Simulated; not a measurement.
# CdS: a single-point run

Wanted: a converged single-point run for CdS, and a check of what comes out. The structure is shown as the input types it. The cell is built on a prototype (rocksalt) and needn't be the phase found in nature.

Method: density functional or hybrid calculation with the settings of its input, plane waves (as first typed).

5 further runs of the same task are left out: 5 that didn't finish.

### 1 The starting structure

The structure is cubic, space group Fm-3m (No. 225). Conventional cell: a = 5.454 Å, b = 5.454 Å, c = 5.454 Å, α = 90.00°, β = 90.00°, γ = 90.00°. Cd (site symmetry m-3m) has 6 S at 2.73 Å as nearest neighbours. S (site symmetry m-3m) has 6 Cd at 2.73 Å as nearest neighbours.

Coordinates:

```
Cd S
1.0
     0.00000    2.72678    2.72678
     2.72678    0.00000    2.72678
     2.72678    2.72678    0.00000
Cd S
1 1
Direct
  0.00000 0.00000 0.00000
  0.50000 0.50000 0.50000
```

### 2 The run

File input.yaml:

```yaml
crystal:
  lattice:
    - [0.0, 2.7267765431, 2.7267765431]
    - [2.7267765431, 0.0, 2.7267765431]
    - [2.7267765431, 2.7267765431, 0.0]
  atoms:
    - { symbol: Cd, position: [0.0, 0.0, 0.0] }
    - { symbol: S, position: [0.5, 0.5, 0.5] }
kpoints:
  mp_grid: { grid: [6, 6, 6] }
hamiltonian:
  xc: pbesol
scf:
  occupations: { method: fixed }
  n_extra_bands: 4
  max_iter: 83
output:
  forces: true
  stress: true
  eigenvalues: true
basis:
  ecutwfc: 80
```

The run is started by

```bash
$ dft run input.yaml --threads 4 --pin off --max-ram 3686MiB --backend cpu --events-out ev --progress --plain --runs-dir out
```

Q: Will this input give a usable result? If not, why, and what should change?

This run ends as converged, with warnings (band overlap at count, cutoff below recommended, metallic iterate). It gives a pressure of -40 GPa, which is large.

The suspect setting: basis.ecutwfc is 80. The cutoff lies far under what these potentials need. The potentials' recommended cutoff is 420 eV.

The test: delete basis.ecutwfc (the default then holds).

Of two timed runs behind this (inputs of 2 atoms), the shorter took 2.5 s of wall time and the longer 2.8 s, on 4 threads (processor not recorded). For example: PBEsol single point, 2.8 s. The program was a development build.
